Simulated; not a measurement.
Theory: DFT PBE, scalar-relativistic, plane waves, PAW. All cells share a 420 eV cutoff and Γ-centred k meshes spaced about 0.3 Å⁻¹ or finer (0.25 for metals, 2π included). No spin polarisation.

Temperature and zero-point effects are left out.

Two relaxed structures of TaH:

1. Space group Fm-3m (No. 225), cubic, a = 4.320 Å. Around Ta lie 6 H at 2.16 Å and 12 Ta at 3.05 Å; around H lie 6 Ta at 2.16 Å.

2. Space group F-43m (No. 216), cubic, a = 4.418 Å. Around Ta lie 4 H at 1.91 Å and 12 Ta at 3.12 Å; around H lie 4 Ta at 1.91 Å.

**Question.** Which form is favoured at zero pressure, and by what margin per atom?

**Answer.** Cell 1 is lower, by 14 meV/atom. Cell 1 has the rock salt type, space group Fm-3m (No. 225), 10.1 Å³/atom and no gap on its mesh; cell 2 has the zinc blende type, space group F-43m (No. 216), 10.8 Å³/atom and no gap. Counting H atoms around Ta (those within 1.25 times the shortest such distance or 1.15 times the sum of covalent radii, 1.27 where that leaves under three), cell 1 has Ta 6 and cell 2 has Ta 4. The denser one is the lower, and pressure would at first widen the difference. Both come from trial cells of a structure search, whose lowest cell (Cccm, 10.3 Å³/atom) lies 118 meV/atom below the lower of the two.

For metals, differences of a few meV/atom aren't resolved. These runs have no spin–orbit coupling, which can matter for Ta. With hydrogen, zero-point motion can shift such differences by 10 meV/atom or more. Cells relaxed within their symmetry can be saddle points. Some types were kept out of the candidates beforehand, so the set may lack a known form.

Timing: 3 of the runs behind this (PBE cell relaxation; inputs of 2 to 4 atoms) took 11 to 46 s of wall time each, on one thread of AMD EPYC 7R43 (Zen 3). Launch command: `dft run input.yaml --threads 1 --pin off --max-ram 2560MiB --backend cpu --events-out ev --progress --plain --runs-dir out`. The hosts were shared, so the times are rough. The program was a development build.
